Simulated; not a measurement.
Defects and dopants in LuFe2B2

Calculated with a plane-wave PAW code (scalar-relativistic, PAW set soft_2), not measured. The host crystal, relaxed (Kohn–Sham gap 0.00 eV):

```cif
data_structure
_symmetry_space_group_name_H-M 'I4/mmm'
_symmetry_Int_Tables_number 139
_cell_length_a 3.4213
_cell_length_b 3.4213
_cell_length_c 9.1248
_cell_angle_alpha 90.000
_cell_angle_beta 90.000
_cell_angle_gamma 90.000
_cell_volume 106.81
loop_
_atom_site_label
_atom_site_type_symbol
_atom_site_symmetry_multiplicity
_atom_site_Wyckoff_symbol
_atom_site_fract_x
_atom_site_fract_y
_atom_site_fract_z
_atom_site_occupancy
Lu1 Lu 2 a 0.00000 0.00000 0.00000 1
Fe1 Fe 4 d 0.00000 0.50000 0.25000 1
B1 B 4 e 0.00000 0.00000 0.38788 1
```

Atoms are relaxed in small periodic supercells at the host's cell. Formation energies are those of the neutral defect, with atoms from and to the elements' standard states and no corrections; they are left out where an element with a U changes, an open 4f shell is known to end too high at times, atoms moved far or the cell holds a carrier in a band. Distances are those to the atoms of the nearest element, out to 1.25 times the shortest (mean and range); atoms of other elements can lie among them. They are left out where the atom moved off its site or the cell is too small to hold the shell. Moments under 0.05 μB aren't shown.

| defect | method | host atoms | formation energy (eV) | nearest element, host → defect (Å) | notes |
| --- | --- | --- | --- | --- | --- |
| Fe on a B site + B on a Fe site | PBEsol | 20 | 2.66 | – | a |
| H interstitial | PBEsol | 20 | ? | – | b |
| B vacancy | PBEsol | 20 | 2.35 | 1 B: 2.05 → 2.38 | – |

Notes: a, the moment set at the start was not kept; b, one start site alone, and another structure may lie lower.

**Question.** Fill in the withheld row.

**Answer.** formation energy (eV): 0.53.

Among the PBEsol rows the formation energy rises in the order H interstitial (0.53), B vacancy (2.35), Fe on a B site + B on a Fe site (2.66).

Caveats: one start alone; state may not be the lowest; small cells.

Wall times, where recorded: PBEsol single point (3 runs, 20 atoms), 6 to 9.5 s each; PBEsol cell relaxation (6 runs, 5 atoms), 18 to 44 s each; PBEsol relaxation (3 runs, 19 to 21 atoms), 2.9 to 10 min each. They ran on 8 threads of various Arm Neoverse and Intel Xeon processors. Launch command: `dft run input.yaml --threads 8 --pin off --max-ram 14336MiB --backend cpu --events-out ev --progress --plain --runs-dir out`. The times give a sense of scale, and aren't a controlled comparison. The machines were shared, and the program was a development build.
